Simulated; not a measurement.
Free-standing sheet of LaBr$_{2}$, relaxed with PBE+D3(BJ):

```
CELL_PARAMETERS angstrom
4.08289 0.00000 0.00000
-2.04145 3.53589 0.00000
0.00000 0.00000 32.00000
ATOMIC_POSITIONS crystal
La 0.00000 0.00000 0.50000
Br 0.33333 0.66667 0.56037
Br 0.33333 0.66667 0.43963
```

All runs: unnamed code, plane waves and PAW. First level: PBE+D3(BJ), scalar-relativistic. Cutoff 420 eV; k points 12×12×1 on the computed 3-atom cell (Γ-centred); Gaussian smearing, width 0.02 eV; collinear spin with starting moments 0.4 0.0 0.0 μB. No periodic images along c.

For this level, the band gap on the sampled k points is 0.57 eV, the least direct gap is 0.93 eV and the ionisation potential from the Kohn-Sham band edge is 4.13 eV. The electron affinity from the Kohn-Sham band edge is 3.56 eV. The nature of the gap is between opposite spins; within one spin it is 0.88 eV (up) and 4.22 eV (down) at most and the moment is 1.00 μB per cell.

(1) What does PBE+D3(BJ) with spin-orbit coupling give at the same atoms (12×12×1 mesh, 420 eV, moments along c)?

The easy axis wasn't searched, and levels with spin-orbit coupling depend on the moments' direction.

Empty f levels come out too low without a Hubbard U and can form the conduction band's edge or flat bands above it. The sheet is a generated trial structure of the 1H type, which may not exist. Gaps are read on the k points sampled, so a band crossing between them can be missed.

Answers

(1) Band gap on the sampled k points 0.57 eV; least direct gap 0.92 eV; ionisation potential from the Kohn-Sham band edge 4.12 eV; electron affinity from the Kohn-Sham band edge 3.55 eV.

Wall times with 3 atoms in the input: PBE+D3(BJ) single point, 2.3 min; PBE+D3(BJ) single point with spin-orbit coupling, 5.1 min. They ran on 4 threads of Intel Xeon at 2.5 GHz (Skylake/Cascade Lake). Launch command: `dft run input.yaml --threads 4 --pin off --max-ram 10240MiB --backend cpu --events-out ev --progress --plain --runs-dir out`. Each time covers all that its run computed. The hosts were shared, so the times are rough. The program was a development build.
